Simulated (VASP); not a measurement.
The system is TaBr5.

```
CELL_PARAMETERS angstrom
4.93918 0.00000 0.00000
-2.46959 4.27745 0.00000
0.00000 0.00000 9.25950
ATOMIC_POSITIONS crystal
Ta 0.66667 0.33333 0.00000
Br 0.33333 0.66667 0.17795
Br 0.33333 0.66667 0.82205
Br 0.66667 0.33333 0.74667
Br 0.66667 0.33333 0.25333
Br 0.00000 0.00000 0.50000
```

The cell was built by a generator and needn't be a form met in nature.

* Program: VASP 6.6.1
* Task: relaxation of cell and atoms
* Functional: PBE
* Potentials or basis: VASP PAW PBE potentials, release 64 (Ta_pv, Br)
* Cutoff: 520 eV
* k mesh: 3 × 3 × 2
* Occupations: gaussian, width 0.15 eV
* Spin: no spin polarisation

At the start: pressure 2.8 GPa; volume 32.60 Å³/atom.

Question: Where does the relaxation end?

Answer: Over 22 steps the energy falls by 116.9 meV/atom and the volume is 30.62 Å³/atom (-6.1 %); space group P-6m2 (No. 187, to 0.05 Å).

The path:
```tsv
step	energy change (eV)	largest force (eV/Å)	pressure (GPa)	volume (Å³)
1	0.0000	1.8133	2.80	195.63
2	-0.3871	1.1728	-1.60	212.20
3	-0.3872	1.1851	-1.73	212.03
4	-0.5304	0.3347	-0.18	209.62
5	-0.5505	0.1451	-0.57	210.26
6	-0.5502	0.1543	-0.63	210.30
7	-0.5752	0.2117	-0.42	206.30
8	-0.6272	0.4316	0.29	194.56
9	-0.5485	0.9486	3.40	172.18
10	-0.6350	0.5408	0.95	189.18
11	-0.6469	0.4483	0.70	188.24
12	-0.6704	0.3164	0.40	185.42
13	-0.6777	0.4807	0.05	179.73
14	-0.6801	0.4378	0.11	181.41
15	-0.6871	0.2911	0.10	181.05
16	-0.6913	0.0943	0.18	180.40
17	-0.6914	0.0857	0.23	180.49
18	-0.6925	0.1041	0.13	181.02
19	-0.6938	0.1698	-0.20	182.64
20	-0.6948	0.1583	-0.18	182.74
21	-0.6974	0.1341	-0.13	183.07
22	-0.7012	0.0711	-0.09	183.71
```

Final structure:
```
Ta Br
1.0
     4.72497    0.00000    0.00000
    -2.36248    4.09194    0.00000
     0.00000    0.00000    9.50155
Ta Br
1 5
Direct
  0.66667 0.33333 0.00000
  0.33333 0.66667 0.14854
  0.33333 0.66667 0.85146
  0.66667 0.33333 0.72595
  0.66667 0.33333 0.27405
  0.00000 0.00000 0.50000
```

Caveat: the k mesh is coarse (spacing up to 0.49 Å⁻¹), so the values aren't converged.

Timing: the PBE cell relaxation behind this (6 atoms in its input) took 5 min of wall time on one MPI rank of Intel Xeon Platinum 8488C (Sapphire Rapids). Command: `mpirun -np 1 vasp_std > vasp.out`. The host was shared with other jobs.
